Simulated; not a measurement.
The calculation used DFT PBE, scalar-relativistic, plane waves, PAW. All cells share a 420 eV cutoff and Γ-centred k meshes spaced at most about 0.3 Å⁻¹ (about 0.25 or finer for metals, 2π included). No spin polarisation.

Each guess is relaxed in cell and atoms at zero pressure, on a coarse mesh first where it starts far from rest and then on a converged one. The steps can't lower the symmetry of the start, but it can rise. Energies are static (0 K, no zero-point motion).

Two unrelaxed guesses for NaTe6:

A.

```
CELL_PARAMETERS angstrom
5.97147 0.00000 0.00000
0.00000 5.97147 0.00000
0.00000 0.00000 5.97147
ATOMIC_POSITIONS crystal
Na 0.00000 0.00000 0.00000
Te 0.19895 0.50000 0.50000
Te 0.50000 0.50000 0.80105
Te 0.50000 0.50000 0.19895
Te 0.50000 0.19895 0.50000
Te 0.50000 0.80105 0.50000
Te 0.80105 0.50000 0.50000
```

B.

```
CELL_PARAMETERS angstrom
6.55492 0.00000 0.00000
-3.27746 5.67673 0.00000
0.00000 0.00000 6.01600
ATOMIC_POSITIONS crystal
Na 0.00000 0.00000 0.50000
Te 0.30361 0.30361 0.26629
Te 0.00000 0.69639 0.26629
Te 0.69639 0.00000 0.26629
Te 0.00000 0.30361 0.73371
Te 0.30361 0.00000 0.73371
Te 0.69639 0.69639 0.73371
```

Problem. Do they relax into the same structure? If not, which is lower?

Solution. No. B ends lower, by 0.38 eV/atom. A: Pm-3m at 30.4 Å³/atom → Pm-3m at 61.7 Å³/atom; B: P-31m at 32.0 Å³/atom → P6/mmm at 33.7 Å³/atom. Counting Te atoms around Na (those within 1.25 times the shortest such distance or 1.15 times the sum of covalent radii, 1.27 where that leaves under three; the shortest distance is added where it exceeds 1.18 times the sum of covalent radii), the end of A has Na 24 from 5.5 Å and the end of B has Na 12 from 3.6 Å. The end of A holds Te–Te pairs (shortest 2.74 Å); in the end of B the shortest Te–Te distance is 3.18 Å, near bonding range too. End of A. Conventional cell: a = 7.559 Å. Na is surrounded by 24 Te at 5.52 Å (long against the sum of covalent radii); Te has 1 Te at 2.74 Å, 4 Te at 3.41 Å, 1 Te at 4.82 Å and 4 Na at 5.52 Å. End of B. Conventional cell: a = 6.526 Å, c = 6.390 Å. Na has 12 Te at 3.64 Å; around Te lie 6 Te at 3.18–3.26 Å and 2 Na at 3.64 Å.

Ends held by symmetry can be saddle points. These runs have no spin–orbit coupling, which can matter for Te. In P6/mmm, Pm-3m an odd number of electrons in the primitive cell allows no gap without spin; a larger cell or a magnetic state could open one. Na stands nearly free of neighbours here, and without spin polarisation the energy of such atoms comes out too high.
